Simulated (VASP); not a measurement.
**CsI in VASP 6.6.1, single-point calculation**

INCAR

```
ISIF = 2
LCHARG = .FALSE.
GGA = PE
NSW = 0
IBRION = -1
LWAVE = .FALSE.
NBANDS = 15
EDIFF = 0.0001
LASPH = .TRUE.
NELM = 93
LREAL = .FALSE.
ISMEAR = -1
ENCUT = 520
SIGMA = 0.1
PREC = Accurate
```

KPOINTS

```
KPOINTS created by Atomic Simulation Environment
0
Gamma
6 6 6
0 0 0
```

POSCAR

```
Cs I
 1.0000000000000000
     0.0000000000000000    3.8932108014808100    3.8932108014808100
     3.8932108014808100   -0.0000000000000000    3.8932108014808100
     3.8932108014808100    3.8932108014808100   -0.0000000000000000
 Cs  I
   1   1
Cartesian
 -0.0000000000000000 -0.0000000000000000 -0.0000000000000000
  3.8932108014808100  3.8932108014808100  3.8932108014808100
```

The recommended PBE PAW datasets give the neutral cell 16 valence electrons.

Command

```
mpirun -np 1 vasp_std
```

**Question.** How does this run end, and what does it give?

**Answer.** It converged. Results: gap between bands v and c on the k mesh 3.91 eV; least direct gap on the k mesh 3.91 eV; pressure 0.3 GPa. Band v is the last that the valence electrons fill when counted band by band, and c is the next.

OSZICAR

```
N       E                     dE             d eps       ncg     rms          rms(c)
DAV:   1     0.884310530780E+02    0.88431E+02   -0.59175E+03   480   0.863E+02
DAV:   2     0.255682081091E+01   -0.85874E+02   -0.77088E+02   712   0.135E+02
DAV:   3    -0.551656835308E+01   -0.80734E+01   -0.80439E+01   627   0.473E+01
DAV:   4    -0.564268722054E+01   -0.12612E+00   -0.12611E+00   618   0.718E+00
DAV:   5    -0.564397312474E+01   -0.12859E-02   -0.12858E-02   671   0.700E-01    0.160E+00
DAV:   6    -0.550376219066E+01    0.14021E+00   -0.15324E-01   564   0.158E+00    0.118E+00
DAV:   7    -0.549110636788E+01    0.12656E-01   -0.12822E-01   613   0.145E+00    0.682E-01
DAV:   8    -0.550379540134E+01   -0.12689E-01   -0.14594E-02   494   0.623E-01    0.862E-02
DAV:   9    -0.550456803909E+01   -0.77264E-03   -0.13824E-03   606   0.178E-01    0.656E-02
DAV:  10    -0.550484064879E+01   -0.27261E-03   -0.32262E-04   472   0.982E-02    0.424E-02
DAV:  11    -0.550484152848E+01   -0.87969E-06   -0.47308E-05   464   0.326E-02
   1 F= -.55048415E+01 E0= -.55048415E+01  d E =-.114569E-08
```

On sound settings PBE gives a gap of 3.91 eV on its mesh and a pressure of 0.3 GPa for the intended cell.

Cost: the VASP run behind this (2 atoms in its input) took 24 s of wall time on one MPI rank of Intel Xeon Platinum 8488C. The host was shared, so the time is rough.
